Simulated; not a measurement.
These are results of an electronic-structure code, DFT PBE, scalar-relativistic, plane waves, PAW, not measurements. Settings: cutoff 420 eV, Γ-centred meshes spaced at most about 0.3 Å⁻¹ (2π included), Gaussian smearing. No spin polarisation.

These are static total energies at zero pressure.

Two forms of Cd₃Te₂Se were relaxed alike.

A.

```xyz
6
Lattice="4.5828 0.0000 0.0000 -2.2914 3.9688 0.0000 0.0000 0.0000 11.2191" Properties=species:S:1:pos:R:3 pbc="T T T"
Cd    0.0000    0.0000   11.2130
Cd    0.0000    2.6459    7.3357
Cd    2.2914    1.3229    3.8835
Te    0.0000    0.0000    8.3595
Te    2.2914    1.3229    1.0176
Se    0.0000    2.6459    4.6529
```

B.

```xyz
6
Lattice="-2.2918 2.2918 9.6950 2.2918 -2.2918 9.6950 2.2918 2.2918 -9.6950" Properties=species:S:1:pos:R:3 pbc="T T T"
Cd    0.0000    0.0000   16.0079
Cd    0.0000    0.0000    9.6950
Cd    0.0000    0.0000    3.3820
Te    2.2918    0.0000    8.0015
Te    2.2918    0.0000    1.6934
Se    0.0000    2.2918    4.8475
```

Question: Which is lower in energy, and by how much?

Answer: B is lower, by 4 meV/atom. A has Te and Se ordered on zinc blende sites, space group P3m1 (No. 156), 34.0 Å³/atom and a gap of 0.25 eV on its mesh; B has Te and Se ordered on zinc blende sites, space group I-4m2 (No. 119), 33.9 Å³/atom and a gap of 0.46 eV. In A, Cd on its first site is surrounded by 4 Te at 2.84–2.85 Å; around Te on its first site lie 4 Cd at 2.84–2.85 Å; Se is surrounded by 4 Cd at 2.68–2.76 Å; 3 more sites not described. In B, around Cd on a site of symmetry 2mm lie 2 Se at 2.72 Å and 2 Te at 2.85 Å; Te is surrounded by 4 Cd at 2.85 Å; Se is surrounded by 4 Cd at 2.72 Å; 1 more site not described. Both come from invented guesses.

These runs have no spin–orbit coupling, which can matter for Te. Kohn–Sham gaps at this level usually fall short of measured ones. The missing spin–orbit coupling can work the other way here. Cells relaxed within their symmetry can be saddle points.
